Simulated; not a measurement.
Theory: DFT PBE, scalar-relativistic, plane waves, PAW. Cutoff 420 eV, Γ-centred meshes of about 0.25 Å⁻¹ or finer for metals and 0.3 Å⁻¹ for insulators (2π included), Gaussian smearing. Collinear spin where magnetic atoms keep a moment.

All energies are static (0 K, no zero-point motion).

Two forms of MnC₆ were relaxed alike.

1. (ferromagnetic moments up to 2.9 μB)

```
Mn C
1.0
     4.35846    0.00000    0.00000
    -2.17923    3.77454    0.00000
     0.00000    0.00000    7.16135
Mn C
2 12
Direct
  0.33333 0.66667 0.25000
  0.66667 0.33333 0.75000
  0.66734 0.66734 0.00000
  0.66734 0.00000 0.00000
  0.00000 0.66734 0.00000
  0.00000 0.33266 0.00000
  0.33266 0.33266 0.00000
  0.33266 0.00000 0.00000
  0.66734 0.00000 0.50000
  0.66734 0.66734 0.50000
  0.00000 0.66734 0.50000
  0.33266 0.33266 0.50000
  0.33266 0.00000 0.50000
  0.00000 0.33266 0.50000
```

2. (ferromagnetic moments up to 2.8 μB)

```
Mn C
1.0
     2.17965    1.25842    3.56432
    -2.17965    1.25842    3.56432
     0.00000   -2.51684    3.56432
Mn C
1 6
Cartesian
  0.0000 0.0000 0.0000
  -1.4504 0.0000 5.3465
  -0.7252 -1.2561 5.3465
  0.7252 -1.2561 5.3465
  1.4504 0.0000 5.3465
  0.7252 1.2561 5.3465
  -0.7252 1.2561 5.3465
```

Task: Which form is favoured at zero pressure, and by what margin per atom?

Result: They are level within the accuracy (3 meV/atom apart, with cell 2 the lower in these runs). Cell 1 has space group P6_3/mmc (No. 194), 8.4 Å³/atom and no gap on its mesh; cell 2 has space group R-3m (No. 166), 8.4 Å³/atom and no gap. Counting C atoms around Mn (those within 1.25 times the shortest such distance or 1.15 times the sum of covalent radii, 1.27 where that leaves under three), cell 1 and cell 2 both have Mn 12. Cell 1 and cell 2 both hold C–C nets. Even the lower one lies +0.40 eV/atom against the reference forms of the elements (uncorrected), so neither is stable at this level. Both come from trial cells of a structure search, whose lowest cell (P6/mmm, 9.2 Å³/atom) lies 39 meV/atom below the lower of the two.

The k mesh leaves some 4 meV/atom of noise in the energy of each metallic cell. Another magnetic order may lie lower. With atoms moved at random, cell 2 came back. Cell 1 had no clear such test and can be a saddle point. Some structure types and database cells were kept out of the candidates from the start, so a known form may be missing.

Cost: 3 of the runs behind this (PBE cell relaxation; inputs of 7 to 14 atoms) took 3.1 to 11 min of wall time each, on one thread of Intel Xeon Platinum 8375C (Ice Lake). Launch command: `dft run input.yaml --threads 1 --pin off --max-ram 2560MiB --backend cpu --events-out ev --progress --plain --runs-dir out`. The hosts were shared, so the times are rough. The program was a development build.
